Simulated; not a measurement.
## Structures of Y3Nb: which is lowest?

Plane-wave DFT with scalar-relativistic PAW potentials, cutoff 420 eV, Γ-centred meshes chosen by cell and gap, Gaussian smearing with energies taken to zero width. Every cell was relaxed (cell and atoms) in a run of its own, within the symmetry of its start. Functional: PBE.

Relaxed structures (starts from databases or built by putting these elements on another compound's sites):
A. Pm-3n, 8 atoms in the computed cell, a = 6.072 Å; sites (symmetry × multiplicity) Y -4m.2 × 6, Nb m-3. × 2; start: built
B. Pm-3m, 4 atoms in the computed cell, a = 4.786 Å; sites (symmetry × multiplicity) Y 4/mm.m × 3, Nb m-3m × 1; start: built
C. P6_3/mmc, 8 atoms in the computed cell, a = 6.885 Å, c = 5.397 Å; sites (symmetry × multiplicity) Y mm2 × 6, Nb -6m2 × 2; start: built

Task: Rank them by energy. Could pressure change the order?

Result:
| structure | group | E − E(lowest) (meV/atom) | V (Å³/atom) | gap on mesh (eV) |
| --- | --- | --- | --- | --- |
| C | P6_3/mmc | 0.0 | 27.69 | 0.00 |
| B | Pm-3m | 48 | 27.41 | 0.00 |
| A | Pm-3n | 228 | 27.98 | 0.00 |

C is lowest, 48 meV/atom under B. The two lowest differ in volume by under 3 %, too little for a first-order estimate of what pressure does to that pair (other pairs aren't weighed here); with rigid cells even 3 % in favour of the higher one would need about 9 GPa. Other structures may lie lower than all of these, and vibrations aren't counted.

Cost: 3 timed runs behind this (PBE cell relaxation; inputs of 4 to 8 atoms) took 17 to 57 s of wall time each, on one thread of Intel Xeon 6975P-C (Granite Rapids). Launch command: `dft run input.yaml --threads 1 --pin off --max-ram 2560MiB --backend cpu --events-out ev --progress --plain --runs-dir out`. The hosts were shared, so the times are rough. The program was a development build.
